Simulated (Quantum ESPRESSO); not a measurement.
# ZnS (F-43m): zone-centre phonons, part 2 of 4

Aim: the zone-centre modes of ZnS (F-43m).

Quantum ESPRESSO 7.5; DFT LDA, scalar-relativistic, plane waves, JTH PAW pseudopotentials.

So far. Step 2 (A probe with smearing): A gap of 1.8 eV opens on this mesh, so the crystal is taken as an insulator; the start stands at -5.0 GPa. Step 4 (Self-consistent run for the response): The cell stands at -0.051 GPa, close enough for phonons.

The database entry behind the starting cell differs from later determinations by our own check (about 0.1 % short), so it need not match the best structure at ambient conditions.

## 5. Linear response at Γ

At q = 0 one unit cell holds all displacements; symmetry groups them into irreducible representations that are solved one by one. The response to a field gives ε∞ and the Born charges, which polar modes need.

The input, ph.in:

```
phonons
&inputph
   prefix = 'x'
   outdir = './tmp'
   fildyn = 'g.dyn'
   tr2_ph = 1.0d-18
   epsil = .true.
/
0.000000000000 0.000000000000 0.000000000000
```

Launch:

```sh
$ OMP_NUM_THREADS=1 mpirun -n 4 ph.x -nk 4 -in ph.in > ph.out
```

The log of the run:

```text
[banners, grids, parts of the stress and lines that vanish by symmetry left out]
[banner, memory and clock lines left out]
Program PHONON v.7.5

     ./tmp/x.save/

     file Zn.upf: wavefunction(s)  0S 0P 0P 3D 0D renormalized
     file S.upf: wavefunction(s)  3S 0S 3P 0P renormalized

     IMPORTANT: XC functional enforced from input :
     Exchange-correlation= PW
                           (   1   4   0   0   0   0   0)
     Any further DFT definition will be discarded
     Please, verify this is what you really want

     G-vector sticks info

     Check: negative core charge=   -0.000001

     negative rho (up, down):  5.314E-02 0.000E+00
     Reading collected, re-writing distributed wavefunctions in ./tmp/

     Number and degeneracy of irreps per q-point
       N         xq(1)         xq(2)         xq(3)   N irreps
       1   0.000000000   0.000000000   0.000000000       2
        3   3

     Calculation of q =    0.0000000   0.0000000   0.0000000

     phonons

     bravais-lattice index     =            2
     lattice parameter (alat)  =      10.0046  a.u.
     unit-cell volume          =     250.3450 (a.u.)^3
     number of atoms/cell      =            2
     number of atomic types    =            2
     kinetic-energy cut-off    =      60.0000  Ry
     charge density cut-off    =     480.0000  Ry
     convergence threshold     =      1.0E-18
     beta                      =       0.7000
     number of iterations used =            4
     Exchange-correlation= PW
                           (   1   4   0   0   0   0   0)

     celldm(1)=   10.00460  celldm(2)=    0.00000  celldm(3)=    0.00000
     celldm(4)=    0.00000  celldm(5)=    0.00000  celldm(6)=    0.00000

     crystal axes: (cart. coord. in units of alat)
               a(1) = ( -0.5000  0.0000  0.5000 )
               a(2) = (  0.0000  0.5000  0.5000 )
               a(3) = ( -0.5000  0.5000  0.0000 )

     reciprocal axes: (cart. coord. in units 2 pi/alat)
               b(1) = ( -1.0000 -1.0000  1.0000 )
               b(2) = (  1.0000  1.0000  1.0000 )
               b(3) = ( -1.0000  1.0000 -1.0000 )

     Atoms inside the unit cell:

     Cartesian axes

     site n.  atom      mass           positions (alat units)
        1  Zn     65.3800   tau(    1) = (   -0.25000    0.25000    0.25000  )
        2  S      32.0600   tau(    2) = (    0.00000    0.00000    0.00000  )

     Computing dynamical matrix for
                    q = (   0.0000000   0.0000000   0.0000000 )

     25 Sym.Ops. (with q -> -q+G )

     G cutoff = 1216.9727  (  44399 G-vectors)     FFT grid: ( 50, 50, 50)
     G cutoff =  608.4863  (  15665 G-vectors)  smooth grid: ( 36, 36, 36)
     number of k points=    29
                       cart. coord. in units 2pi/alat
        k(    1) = (   0.0000000   0.0000000   0.0000000), wk =   0.0039062
        k(    2) = (  -0.1250000   0.1250000  -0.1250000), wk =   0.0312500
        k(    3) = (  -0.2500000   0.2500000  -0.2500000), wk =   0.0312500
        [... further k-points left out ...]

     PseudoPot. # 1 for Zn read from file:
     ./pseudo/Zn.upf
     Pseudo is Projector augmented-wave + core cor, Zval = 12.0
     Shape of augmentation charge: SINC**2
     Using radial grid of 1049 points,  6 beta functions with:
                l(1) =   0
                l(2) =   0
                l(3) =   1
                l(4) =   1
                l(5) =   2
                l(6) =   2
     Q(r) pseudized with 0 coefficients

     PseudoPot. # 2 for S  read from file:
     ./pseudo/S.upf
     Pseudo is Projector augmented-wave + core cor, Zval =  6.0
     Shape of augmentation charge: SINC**2
     Using radial grid of  999 points,  4 beta functions with:
                l(1) =   0
                l(2) =   0
                l(3) =   1
                l(4) =   1
     Q(r) pseudized with 0 coefficients

     Mode symmetry, T_d (-43m)  point group:

     Electric field:
     Dielectric constant
     Born effective charges as d Force / d E

     Atomic displacements:
     There are    2 irreducible representations

     Representation     1      3 modes -  To be done

     Representation     2      3 modes -  To be done

     Alpha used in Ewald sum =   2.8000

     negative rho (up, down):  5.314E-02 0.000E+00

     Electric Fields Calculation

      iter #   1   av.it.:   8.0
      thresh= 1.000E-02 alpha_mix =  0.700 |ddv_scf|^2 =  5.221E-08

      iter #   2   av.it.:  14.4
      thresh= 2.285E-05 alpha_mix =  0.700 |ddv_scf|^2 =  6.079E-09

      iter #   3   av.it.:  14.4
      thresh= 7.797E-06 alpha_mix =  0.700 |ddv_scf|^2 =  3.962E-11

      iter #   4   av.it.:  14.7
      thresh= 6.295E-07 alpha_mix =  0.700 |ddv_scf|^2 =  5.357E-13

      iter #   5   av.it.:  14.7
      thresh= 7.319E-08 alpha_mix =  0.700 |ddv_scf|^2 =  2.546E-14

      iter #   6   av.it.:  14.3
      thresh= 1.596E-08 alpha_mix =  0.700 |ddv_scf|^2 =  2.720E-17

      iter #   7   av.it.:  15.7
      thresh= 5.215E-10 alpha_mix =  0.700 |ddv_scf|^2 =  1.462E-18

      iter #   8   av.it.:  15.9
      thresh= 1.209E-10 alpha_mix =  0.700 |ddv_scf|^2 =  3.724E-21

     End of electric fields calculation

          Dielectric constant in cartesian axis

          (       6.311583262       0.000000000       0.000000000 )
          (       0.000000000       6.311583262       0.000000000 )
          (       0.000000000       0.000000000       6.311583262 )

          Effective charges (d Force / dE) in cartesian axis without acoustic sum rule applied (asr)

           atom    1  Zn    Mean Z*:        1.90642
      Ex  (        1.90642        0.00000       -0.00000 )
      Ey  (       -0.00000        1.90642       -0.00000 )
      Ez  (        0.00000       -0.00000        1.90642 )
           atom    2  S     Mean Z*:       -1.92922
      Ex  (       -1.92922        0.00000        0.00000 )
      Ey  (        0.00000       -1.92922       -0.00000 )
      Ez  (        0.00000       -0.00000       -1.92922 )

          Effective charges Sum: Mean:       -0.02279
             -0.02279       -0.00000        0.00000
              0.00000       -0.02279       -0.00000
              0.00000       -0.00000       -0.02279

          Effective charges (d Force / dE) in cartesian axis with asr applied:
           atom    1  Zn    Mean Z*:        1.91782
      E*x (        1.91782        0.00000       -0.00000 )
      E*y (       -0.00000        1.91782        0.00000 )
      E*z (       -0.00000        0.00000        1.91782 )
           atom    2  S     Mean Z*:       -1.91782
      E*x (       -1.91782       -0.00000        0.00000 )
      E*y (        0.00000       -1.91782       -0.00000 )
      E*z (        0.00000       -0.00000       -1.91782 )

     Representation #   1 modes #   1   2   3

     Self-consistent Calculation

      iter #   1   av.it.:   7.9
      thresh= 1.000E-02 alpha_mix =  0.700 |ddv_scf|^2 =  7.683E-08

      iter #   2   av.it.:  14.5
      thresh= 2.772E-05 alpha_mix =  0.700 |ddv_scf|^2 =  7.772E-09

      iter #   3   av.it.:  14.3
      thresh= 8.816E-06 alpha_mix =  0.700 |ddv_scf|^2 =  1.145E-10

      iter #   4   av.it.:  14.3
      thresh= 1.070E-06 alpha_mix =  0.700 |ddv_scf|^2 =  3.577E-13

      iter #   5   av.it.:  14.6
      thresh= 5.981E-08 alpha_mix =  0.700 |ddv_scf|^2 =  1.122E-14

      iter #   6   av.it.:  14.6
      thresh= 1.059E-08 alpha_mix =  0.700 |ddv_scf|^2 =  8.048E-17

[...]
End of self-consistent calculation

     Convergence has been achieved

     Representation #   2 modes #   4   5   6

     Self-consistent Calculation

[...]
iter #   2   av.it.:  14.9
      thresh= 1.022E-04 alpha_mix =  0.700 |ddv_scf|^2 =  1.212E-08

      iter #   3   av.it.:  15.0
      thresh= 1.101E-05 alpha_mix =  0.700 |ddv_scf|^2 =  7.643E-10

      iter #   4   av.it.:  14.8
      thresh= 2.765E-06 alpha_mix =  0.700 |ddv_scf|^2 =  4.130E-11

      iter #   5   av.it.:  15.0
      thresh= 6.426E-07 alpha_mix =  0.700 |ddv_scf|^2 =  1.614E-13

      iter #   6   av.it.:  15.7
      thresh= 4.018E-08 alpha_mix =  0.700 |ddv_scf|^2 =  1.289E-15

      iter #   7   av.it.:  14.9
      thresh= 3.590E-09 alpha_mix =  0.700 |ddv_scf|^2 =  6.325E-17

      iter #   8   av.it.:  15.1
      thresh= 7.953E-10 alpha_mix =  0.700 |ddv_scf|^2 =  4.803E-19

     End of self-consistent calculation

     Convergence has been achieved

     Number of q in the star =    1
     List of q in the star:
          1   0.000000000   0.000000000   0.000000000

          Dielectric constant in cartesian axis

          (       6.311583262       0.000000000       0.000000000 )
          (       0.000000000       6.311583262       0.000000000 )
          (       0.000000000       0.000000000       6.311583262 )

          Effective charges (d Force / dE) in cartesian axis without acoustic sum rule applied (asr)

           atom    1  Zn    Mean Z*:        1.90642
      Ex  (        1.90642        0.00000       -0.00000 )
      Ey  (       -0.00000        1.90642       -0.00000 )
      Ez  (        0.00000       -0.00000        1.90642 )
           atom    2  S     Mean Z*:       -1.92922
      Ex  (       -1.92922        0.00000        0.00000 )
      Ey  (        0.00000       -1.92922       -0.00000 )
      Ez  (        0.00000       -0.00000       -1.92922 )

          Effective charges Sum: Mean:       -0.02279
             -0.02279       -0.00000        0.00000
              0.00000       -0.02279       -0.00000
              0.00000       -0.00000       -0.02279

          Effective charges (d Force / dE) in cartesian axis with asr applied:
           atom    1  Zn    Mean Z*:        1.91782
      E*x (        1.91782        0.00000       -0.00000 )
      E*y (       -0.00000        1.91782        0.00000 )
      E*z (       -0.00000        0.00000        1.91782 )
           atom    2  S     Mean Z*:       -1.91782
      E*x (       -1.91782       -0.00000        0.00000 )
      E*y (        0.00000       -1.91782       -0.00000 )
      E*z (        0.00000       -0.00000       -1.91782 )

     Diagonalizing the dynamical matrix

     q = (    0.000000000   0.000000000   0.000000000 )

 **************************************************************************
     freq (    1) =       0.166625 [THz] =       5.558016 [cm-1]
     freq (    2) =       0.166625 [THz] =       5.558016 [cm-1]
     freq (    3) =       0.166625 [THz] =       5.558016 [cm-1]
     freq (    4) =       8.731052 [THz] =     291.236554 [cm-1]
     freq (    5) =       8.731052 [THz] =     291.236554 [cm-1]
     freq (    6) =       8.731052 [THz] =     291.236554 [cm-1]
 **************************************************************************

     Mode symmetry, T_d (-43m)  point group:

     freq (   1-   3) =          5.6  [cm-1]   --> T_2  G_15 P_4   I+R
     freq (   4-   6) =        291.2  [cm-1]   --> T_2  G_15 P_4   I+R
```

It took 40 s on 4 MPI ranks of AMD EPYC 9B45 (Zen 5), shared host; 2.7 min of CPU time.

Numbers from this step:

```
miss of the charge sum rule                                       : 0.02280 e
largest acoustic frequency at the zone centre before the sum rule : 5.56 cm⁻¹
highest optical zone-centre mode (no LO-TO term)                  : 291.2 cm⁻¹
lowest optical zone-centre mode                                   : 291.2 cm⁻¹
mean high-frequency dielectric constant                           : 6.312
largest Born charge in size (third of the trace)                  : 1.929 e
```

Born charge (rows field, columns displacement), before the sum rule (e), principal values of the symmetric part by kind of site:

```
atom  atoms with these values    low  middle   high   mean
 Zn1                        1   1.91    1.91   1.91   1.91
  S2                        1  -1.93   -1.93  -1.93  -1.93
```

In full for Zn1:

```
1.91 0.00 0.00
0.00 1.91 0.00
0.00 0.00 1.91
```

High-frequency dielectric tensor:

```
6.31 0.00 0.00
0.00 6.31 0.00
0.00 0.00 6.31
```

The acoustic modes at Γ come out as far as 5.6 cm⁻¹ from zero, where they should vanish, a small numerical error; the Born charges miss their sum rule by 0.023 e, which is fair.

## 6. Zone-centre analysis

A rigid shift of the crystal must cost nothing, but grids and finite bases break this; the acoustic sum rule is imposed before the matrix is diagonalised again. With Born charges the intensities follow, and the static dielectric tensor.

The input, dynmat.in:

```
&input
   fildyn = 'g.dyn'
   asr = 'simple'
   fileig = 'dynmat.eig'
   lperm = .true.
/
```

Launch:

```sh
$ dynmat.x -in dynmat.in > dynmat.out
```

The log of the run:

```text
[banner, memory and clock lines left out]
Program DYNMAT v.7.5

     Reading Dynamical Matrix from file g.dyn
     ...Force constants read
     ...epsilon and Z* read
     A direction for q was not specified:TO-LO splitting will be absent

     Polarizability (A^3 units)
     multiply by 0.360942 for Clausius-Mossotti correction
        15.680378    0.000000    0.000000
         0.000000   15.680378    0.000000
         0.000000    0.000000   15.680378

     IR activities are in (D/A)^2/amu units

# mode   [cm-1]    [THz]      IR
    1     -0.00   -0.0000    0.0000
    2      0.00    0.0000    0.0000
    3      0.00    0.0000    0.0000
    4    291.21    8.7302    3.9447
    5    291.21    8.7302    3.9447
    6    291.21    8.7302    3.9447

Electronic dielectric permittivity tensor (relative, adimensional)
         6.311583    0.000000    0.000000
         0.000000    6.311583    0.000000
         0.000000    0.000000    6.311583

 ... with zone-center polar mode contributions
         8.985902    0.000000    0.000000
         0.000000    8.985902    0.000000
         0.000000    0.000000    8.985902
```

Wall time 0.56 s (1 thread).

Read from the output:

```
mean static dielectric constant : 8.986
```

Unit eigenvectors of the mass-weighted matrix after the sum rule; no LO-TO term. Modes at Γ, with each element's share of the kinetic energy:

```
mode  frequency (cm⁻¹)  symmetry  Zn %  S %
   1               0.0  acoustic    67   33
   2               0.0  acoustic    67   33
   3               0.0  acoustic    67   33
   4             291.2        T2    33   67
   5             291.2        T2    33   67
   6             291.2        T2    33   67
```

Displacements in mode 5 (291.2 cm⁻¹), the largest set to 1:
```
Zn1  0.00 -0.49  0.00
S2   0.00  1.00  0.00
```

Degenerate modes summed, no LO-TO term. Infrared lines, with heights relative to the strongest:

```
position (cm⁻¹)  lines merged  label  IR intensity, relative
            291             3     T2                     100
```

Static dielectric tensor (ions relaxed, fixed cell):

```
8.99 0.00 0.00
0.00 8.99 0.00
0.00 0.00 8.99
```

The rule moves no optical mode by more than 0.1 cm⁻¹.

## 7. Modes along a direction of q (1 0 0)

A longitudinal polar mode sets up a macroscopic field that stiffens it; the term hangs on the direction from which q goes to zero.

The input, dynmat.in:

```
&input
   fildyn = 'g.dyn'
   asr = 'simple'
   fileig = 'dynmat.eig'
   q(1) = 1.0
   q(2) = 0.0
   q(3) = 0.0
/
```

Launch:

```sh
$ dynmat.x -in dynmat.in > dynmat.out
```

The log of the run:

```text
[banner, memory and clock lines left out]
Program DYNMAT v.7.5

     Reading Dynamical Matrix from file g.dyn
     ...Force constants read
     ...epsilon and Z* read

     Polarizability (A^3 units)
     multiply by 0.360942 for Clausius-Mossotti correction
        15.680378    0.000000    0.000000
         0.000000   15.680378    0.000000
         0.000000    0.000000   15.680378

     IR activities are in (D/A)^2/amu units

# mode   [cm-1]    [THz]      IR
    1     -0.00   -0.0000    0.0000
    2     -0.00   -0.0000    0.0000
    3      0.00    0.0000    0.0000
    4    291.21    8.7302    3.9447
    5    291.21    8.7302    3.9447
    6    347.47   10.4169    3.9447
```

It took 0.55 s on 1 thread.

This step gave:

```yaml
highest_mode_moved_by_the_lo_to_term: 347.5 cm⁻¹
```

Zone-centre frequencies as printed; negative means imaginary. Modes:

```
mode  frequency (cm⁻¹)
   1                 0
   2                 0
   3                 0
   4             291.2
   5             291.2
   6             347.5
```

The field moves one mode, from 291 to 348 cm⁻¹; the others stay.

## 8. Ground state, volume × 0.94

Bonds stiffen under compression, so frequencies follow the volume; the atoms are not relaxed anew.

The input, scf.in:

```
&control
   calculation = 'scf'
   prefix = 'x'
   outdir = './tmp'
   pseudo_dir = './pseudo'
   tprnfor = .true.
   tstress = .true.
/
&system
   ibrav = 2
   celldm(1) = 9.80036571
   nat = 2
   ntyp = 2
   ecutwfc = 60.0
   ecutrho = 480.0
   occupations = 'fixed'
   nbnd = 11
/
&electrons
   conv_thr = 1.0d-12
   mixing_beta = 0.7
   electron_maxstep = 100
/
ATOMIC_SPECIES
 Zn     65.3800  Zn.upf
 S      32.0600  S.upf
ATOMIC_POSITIONS crystal
 Zn     0.250000000   0.250000000   0.250000000
 S      0.000000000   0.000000000   0.000000000
K_POINTS automatic
 8 8 8 0 0 0
```

Launch:

```sh
$ OMP_NUM_THREADS=1 mpirun -n 4 pw.x -nk 4 -in scf.in > scf.out
```

The log of the run:

```text
[banners, grids, parts of the stress and lines that vanish by symmetry left out]
[banner, memory and clock lines left out]
Program PWSCF v.7.5

[...]
kinetic-energy cutoff     =      60.0000  Ry
     charge density cutoff     =     480.0000  Ry
     scf convergence threshold =      1.0E-12
[...]
Exchange-correlation= SLA PW NOGX NOGC
                           (   1   4   0   0   0   0   0)
[...]
24 Sym. Ops. (no inversion) found
[...]
number of k points=    29
[...]
End of self-consistent calculation
[...]
highest occupied, lowest unoccupied level (ev):     8.0108   10.4142
!    total energy              =    -302.44037419 Ry
[...]
convergence has been achieved in  12 iterations
[...]
atom    1 type  1   force =     0.00000000    0.00000000    0.00000000
     atom    2 type  2   force =     0.00000000    0.00000000    0.00000000
     Total force =     0.000000     Total SCF correction =     0.000000
[...]
total   stress  (Ry/bohr**3)                   (kbar)     P=       61.09
[...]
XML data file, charge density, pseudopotentials, collected wavefunctions
```

Run time: 4.1 s. Hardware: 4 MPI ranks; 16 s of CPU time.

Read from the output:

```
volume per atom   : 17.44 Å³
pressure          : 6.109 GPa
gap on the k-mesh : 2.403 eV
```

[end of part 2 of 4]

[Host names and launcher messages were left out of these logs when they were recorded.]

[Logs are printed without paths, hosts, clocks, repeated set-up lines and the standing remarks that a program may print on its own settings, such as how far it seeks lower states.]

[Hosts, paths, dates, database ids (printed as entryN), source tags and the programs' standing remarks are cut or masked in the printed files.]
